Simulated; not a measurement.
Defects and dopants in LaCuSeO

Calculated with a plane-wave PAW code (scalar-relativistic, PAW set soft_2), not measured. The host crystal, relaxed (Kohn–Sham gap 1.41 eV):

```
La Cu O Se
1.0
     4.01725    0.00000    0.00000
     0.00000    4.01725    0.00000
     0.00000    0.00000    8.63341
La Cu O Se
2 2 2 2
Cartesian
  2.0086 0.0000 1.2323
  0.0000 2.0086 7.4011
  0.0000 0.0000 4.3167
  2.0086 2.0086 4.3167
  0.0000 0.0000 0.0000
  2.0086 2.0086 0.0000
  2.0086 0.0000 5.7727
  0.0000 2.0086 2.8607
```

Atoms are relaxed in small periodic supercells at the host's cell. Formation energies are those of the neutral defect, with atoms from and to the elements' standard states and no corrections; they are left out where an element with a U changes, an open 4f shell is known to end too high at times, atoms moved far or the cell holds a carrier in a band. Distances are those to the atoms of the nearest element, out to 1.25 times the shortest (mean and range); atoms of other elements can lie among them. They are left out where the atom moved off its site or the cell is too small to hold the shell. Moments under 0.05 μB aren't shown.

```csv
defect,method,host atoms,formation energy (eV),"nearest element, host → defect (Å)",notes
Na on a Cu site,PBEsol,32,?,?,a
O vacancy,PBEsol,32,6.25,4 La: 2.36 → 2.44,a b d
La vacancy,PBEsol,32,–,4 O: 2.36 → 2.57,c d e
```

Notes: a, atoms kept the symmetry of the start, so a distorted state could lie lower; b, the moment set at the start was not kept; c, one start alone; d, state may not be the lowest; e, the neutral cell holds a carrier in a band of the host.

Question: What does the calculation give for the withheld row?

Answer: formation energy (eV): -0.55; nearest element, host → defect (Å): 4 Se: 2.48 → 2.60.

Caveats: small cells.

Replacing Cu with Na is exothermic at -0.55 eV, mainly because Na is far more electropositive than Cu and gains more by being oxidised from the metal. This does not establish that Na dissolves readily: equilibrium with sodium selenides or oxides would lower its chemical potential and raise the cost. The Na–Se distance grows only to 2.60 Å, short for this pair, so the larger ion is probably compressed by a lattice suited to Cu. As both ions are monovalent, the substitution should not by itself supply holes.

The O vacancy costs 6.25 eV, in keeping with strong La–O bonding. Around either vacancy the nearest ions move outward, as expected when the oppositely charged ion that held them together is removed. For the La vacancy, the carriers are presumably holes in the Cu 3d–Se 4p valence band, consistent with its acceptor character.

The host gap of 1.41 eV is well below experiment, a usual failing of semilocal functionals, so it gives no reliable scale for defect levels.

Timing: 15 of the runs behind this (inputs of 8 to 32 atoms) took 1.7 s to 2 min of wall time each (median 8.4 s), on 8 threads of Arm Neoverse V2 or Intel Xeon 6975P-C (Granite Rapids). Among them: PBEsol single point (3 runs, 32 atoms), 1.7 to 2.9 s each; PBEsol cell relaxation (6 runs, 8 atoms), 7.6 to 15 s each; PBEsol relaxation (3 runs, 31 to 32 atoms), 30 s to 2 min each. Launch command: `dft run input.yaml --threads 8 --pin off --max-ram 14336MiB --backend cpu --events-out ev --progress --plain --runs-dir out`. Each time covers all that its run computed. The machines were shared with other jobs. The program was a development build.
